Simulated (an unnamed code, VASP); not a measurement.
InGa3N4 in VASP and in the unnamed code

```
CELL_PARAMETERS angstrom
4.40946 0.00000 0.00000
0.00000 4.40946 0.00000
0.00000 0.00000 4.40946
ATOMIC_POSITIONS crystal
In 0.50000 0.50000 0.50000
Ga 0.00000 0.50000 0.00000
Ga 0.00000 0.00000 0.50000
Ga 0.50000 0.00000 0.00000
N 0.50000 0.00000 0.50000
N 0.00000 0.00000 0.00000
N 0.50000 0.50000 0.00000
N 0.00000 0.50000 0.50000
```

Alike in both runs: functional PBE; k mesh 8 × 8 × 8; occupations gaussian, width 0.1 eV; no spin polarisation.

The unnamed code relaxed the structure, and its values are those at the end. VASP's run is a single point on that final structure, the one shown.

|  | VASP | unnamed code |
| --- | --- | --- |
| version | VASP 6.6.1 | unnamed code |
| potentials or method | VASP PAW PBE potentials, release 64 (In_d, Ga_d, N) | scalar-relativistic, plane waves, PAW |
| plane-wave cutoff (eV) | 520 | 420 |
| valence electrons in the cell | 72 | 72 |

|  | VASP | unnamed code | unnamed code less VASP |
| --- | --- | --- | --- |
| gap on the k mesh at the Fermi level (eV) | none | none | - |
| pressure (GPa) | 0.5 | 0.0 | -0.51 |

A gap of «none» marks a metal or a gap that the smearing closes. The functional is the same, so the differences come from potentials, cutoffs and numerics.

Time and hardware:

|  | VASP | unnamed code |
| --- | --- | --- |
| wall time | not given | 30 s |
| run on | 1 core | 1 thread |
| processor | AMD EPYC 9R45 (Zen 5) | Intel Xeon Platinum 8259CL (Skylake/Cascade Lake) |
| launch command | `mpirun -np 1 vasp_std > vasp.out` | `dft run input.yaml --threads 1 --pin off --max-ram 2560MiB --backend cpu --events-out ev --progress --plain --runs-dir out` |

Each time is that of a single run on a host shared with other jobs, which can slow it. The unnamed code's time covers its whole relaxation, of 4 steps. The unnamed code was a development build.
